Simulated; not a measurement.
Method: DFT PBE, scalar-relativistic, plane waves, PAW. All cells share a 420 eV cutoff and Γ-centred k meshes spaced at most about 0.3 Å⁻¹ (about 0.25 or finer for metals, 2π included). No spin polarisation.

Temperature and zero-point effects are left out.

Compare these two cells of CuRu₂, each relaxed at this level.

A.

```
CELL_PARAMETERS angstrom
4.29584 0.00000 0.00000
-2.14792 3.72031 0.00000
0.00000 0.00000 2.58447
ATOMIC_POSITIONS crystal
Cu 0.00000 0.00000 0.00000
Ru 0.33333 0.66667 0.50000
Ru 0.66667 0.33333 0.50000
```

B.

```
CELL_PARAMETERS angstrom
2.67392 0.00000 0.00000
-1.33696 2.31568 0.00000
0.00000 0.00000 6.68872
ATOMIC_POSITIONS crystal
Cu 0.00000 0.00000 0.00000
Ru 0.33333 0.66667 0.67231
Ru 0.33333 0.66667 0.32770
```

Question: Which is lower in energy, and by how much?

Answer: B is lower, by 46 meV/atom. A has space group P6/mmm (No. 191), 13.8 Å³/atom and no gap on its mesh; B has space group P-6m2 (No. 187), 13.8 Å³/atom and no gap. Counting all near atoms (those within 1.25 times the shortest distance at each site; a plus sign parts nearer from farther groups), A has Cu 14, Ru 11 and B has Cu 12, Ru 1+9. Even the lower one lies +0.36 eV/atom against the reference forms of the elements (uncorrected), so neither is stable at this level. In A, around Cu lie 2 Cu at 2.58 Å and 12 Ru at 2.80 Å; Ru has 5 Ru at 2.48–2.58 Å and 6 Cu at 2.80 Å. In B, around Cu lie 6 Cu at 2.67 Å and 6 Ru at 2.68 Å; Ru has 1 Ru at 2.31 Å, 6 Ru at 2.67 Å and 3 Cu at 2.68 Å. Both come from invented guesses.

Cells relaxed within their symmetry can be saddle points.
